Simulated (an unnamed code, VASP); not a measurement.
Ni: VASP beside the unnamed code

```
CELL_PARAMETERS angstrom
3.79663 0.00000 0.00000
-1.89831 3.28798 0.00000
0.00000 0.00000 4.25476
ATOMIC_POSITIONS crystal
Ni 0.00000 0.00000 0.25000
Ni 0.00000 0.00000 0.75000
Ni 0.33333 0.66667 0.75000
Ni 0.66667 0.33333 0.25000
```

Alike in both runs: functional PBEsol; k mesh 15 × 15 × 12; occupations gaussian, width 0.1 eV; no spin polarisation.

The unnamed code relaxed the structure, and its values are those at the end. VASP's run is a single point on that final structure, the one shown.

|  | VASP | unnamed code |
| --- | --- | --- |
| version | VASP 6.6.1 | unnamed code |
| potentials or method | VASP PAW PBE potentials, release 64 (Ni) | scalar-relativistic, plane waves, PAW |
| plane-wave cutoff (eV) | 520 | 420 |
| valence electrons in the cell | 40 | 72 |

```tsv
	VASP	unnamed code	unnamed code less VASP
gap on the k mesh at the Fermi level (eV)	none	none	-
pressure (GPa)	0.0	0.0	+0.03
```

A gap of «none» marks a metal or a gap that the smearing closes. The two sets of potentials don't hold the same shells in valence.

Caveats: the PAW data sets were made with another functional, which shifts forces and pressure a little (VASP); the run has no spin polarisation. Spin polarisation is off, so any magnetic state and its effect on volume and gap are missing.
